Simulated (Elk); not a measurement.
**Structural energies of virtual metals along a row**

Elk 11.2.3 (with local patches), all-electron APW+lo under PBEsol, scalar-relativistic bands without spin–orbit coupling, R·Kmax = 7.5, k spacing 0.17 Å⁻¹, smearing 0.05 to 0.08 eV. Each row is a metal of one kind of atom with the nuclear charge Z (fractional values are virtual atoms), in bcc, fcc and hcp (c/a = 1.62) at the volume given, which was set and not relaxed, so trends mix Z with V. N(EF) comes from the interpolated density of states. Spin is left out. Energies are extrapolated to zero smearing and carry up to 10 meV/atom of mesh noise.

```json
{"Z": "37.55", "V (Å³/atom)": "67.05", "fcc − bcc (meV/atom)": "6", "hcp − bcc (meV/atom)": "7", "N(EF) bcc (states/eV)": "0.93", "sphere radius (bohr)": "2.60"}
{"Z": "41.49", "V (Å³/atom)": "17.00", "fcc − bcc (meV/atom)": "523", "hcp − bcc (meV/atom)": "?", "N(EF) bcc (states/eV)": "0.62", "sphere radius (bohr)": "2.52"}
{"Z": "43.07", "V (Å³/atom)": "14.54", "fcc − bcc (meV/atom)": "?", "hcp − bcc (meV/atom)": "-299", "N(EF) bcc (states/eV)": "1.49", "sphere radius (bohr)": "2.39"}
{"Z": "44.08", "V (Å³/atom)": "13.79", "fcc − bcc (meV/atom)": "-534", "hcp − bcc (meV/atom)": "?", "N(EF) bcc (states/eV)": "1.85", "sphere radius (bohr)": "2.35"}
{"Z": "46.46", "V (Å³/atom)": "17.33", "fcc − bcc (meV/atom)": "-37", "hcp − bcc (meV/atom)": "-26", "N(EF) bcc (states/eV)": "0.57", "sphere radius (bohr)": "2.53"}
{"Z": "47.58", "V (Å³/atom)": "19.64", "fcc − bcc (meV/atom)": "-12", "hcp − bcc (meV/atom)": "-20", "N(EF) bcc (states/eV)": "0.24", "sphere radius (bohr)": "2.60"}
{"Z": "48.82", "V (Å³/atom)": "28.06", "fcc − bcc (meV/atom)": "-13", "hcp − bcc (meV/atom)": "-5", "N(EF) bcc (states/eV)": "0.46", "sphere radius (bohr)": "2.60"}
```

(1) What belongs in the row "44.08", column "hcp − bcc (meV/atom)"?

(2) Fill in "fcc − bcc (meV/atom)" for the row "43.07".

(3) Fill in "hcp − bcc (meV/atom)" for the row "41.49".

Results:

(1) -631.

(2) -218.

(3) 550.

Time and hardware: 21 timed runs behind this took 11 to 73 s of wall time each (median 27 s), on one thread of Arm Neoverse N1 or Arm Neoverse V2. Launch command: `OMP_NUM_THREADS=1 elk`. The hosts were shared, so the times are rough.
